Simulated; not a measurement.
# BN: the band gap up the ladder of functionals

The task here is to estimate one member of a computed series from the others.

The runs shown are made with an electronic-structure code. PAW datasets, plane waves. These are computed values for a spin-unpolarised cell that may be hypothetical; none is a measurement.

**The system as given**

The cell was relaxed beforehand with r2SCAN.

The sheet's in-plane cell has a = 2.500 Å, b = 2.500 Å (γ = 120.0°), and its outermost atoms lie 0.00 Å apart along the normal. B has 3 N at 1.44 Å; N has 3 B at 1.44 Å.

Structure file:

```xyz
2
Lattice="2.5001 0.0000 0.0000 -1.2500 2.1651 0.0000 0.0000 0.0000 24.6000" Properties=species:S:1:pos:R:3 pbc="T T F"
B     0.0000    1.4434    8.2000
N     1.2500    0.7217    8.2000
```
Two periodic directions, a and b.

Set-up of the first run:

File input.yaml:

```yaml
crystal:
  lattice:
    - [2.5000670535, 0.0, 0.0]
    - [-1.2500335267, 2.1651215795, 0.0]
    - [0.0, 0.0, 24.6]
  atoms:
    - { symbol: B, position: [0.3333333333, 0.6666666667, 0.3333333333] }
    - { symbol: "N", position: [0.6666666667, 0.3333333333, 0.3333333333] }
  periodic: [true, true, false]
kpoints:
  mp_grid: { grid: [12, 12, 1] }
  band_path:
    path:
      - [0, 0, 0]
      - [0.5, 0, 0]
      - [0.3333333333333, 0.3333333333333, 0]
      - [0, 0, 0]
    npoints: 10
hamiltonian:
  xc: pbe
scf:
  occupations: { method: fermi_dirac, width: 0.02 }
  n_extra_bands: 4
output:
  forces: true
  stress: true
  eigenvalues: true
  write_density: true
  write_potential: true
  elf: true
  volumetric_format: npy
```

Command:

```bash
$ dft run input.yaml --threads 2 --pin off --max-ram 29491MiB --backend cpu --events-out ev --progress --plain --runs-dir out
```

Among the steps run: PBE bands along the symmetry lines; Single point with r2SCAN; HSE06 at the same geometry; PBE0; LDA; Hartree-Fock at the same geometry; r2SCAN0 at the same geometry.

One of the session's tables, all rows but one given; the rest of the session is left out.

| level | gap (eV) |
| --- | --- |
| PBE | 4.68 |
| r2SCAN | ? |
| HSE06 | 5.67 |
| PBE0 | 6.33 |
| LDA | 4.58 |
| Hartree-Fock | 9.86 |
| r2SCAN0 | 6.70 |

Estimate the missing values for r2SCAN.

The run gave: gap (eV): 5.27. In the column «gap (eV)» it lies between PBE (4.68) and HSE06 (5.67).

Meshes: PBE 12×12×1, r2SCAN 12×12×1, HSE06 9×9×1, PBE0 9×9×1, LDA 12×12×1, Hartree-Fock 9×9×1, r2SCAN0 9×9×1

The gap runs from 4.58 eV (LDA) to 9.86 eV (Hartree-Fock). Against HSE06, PBE is short by 0.99 eV, at 83 % of it, and r2SCAN 93 %. PBE0 lies 0.66 eV above HSE06, which differs from it by screening the long-range exchange. The levels disagree on whether the gap is direct.

Caveats from the session: Warnings in the runs' records: stress exchange threshold loose, stress scf threshold loose, xc potential rough in thin density.

Time and hardware: 7 timed runs behind this (inputs of 2 atoms) needed 1.9 to 58 s of wall time each (median 20 s), on 2 threads of AMD EPYC 7R13 (Zen 3), plus one NVIDIA H100 GPU for 4 of the runs. Among them: LDA single point, 1.9 s on 2 threads; PBE band structure, 2.6 s on 2 threads; r2SCAN single point, 4.3 s on 2 threads; r2SCAN0 single point, 25 s on one NVIDIA H100 GPU, with 2 threads; PBE0 single point, 42 s on one NVIDIA H100 GPU, with 2 threads; HSE06 single point, 58 s on one NVIDIA H100 GPU, with 2 threads. Each time covers all that its run computed. The hosts were shared, and the program was a development build.
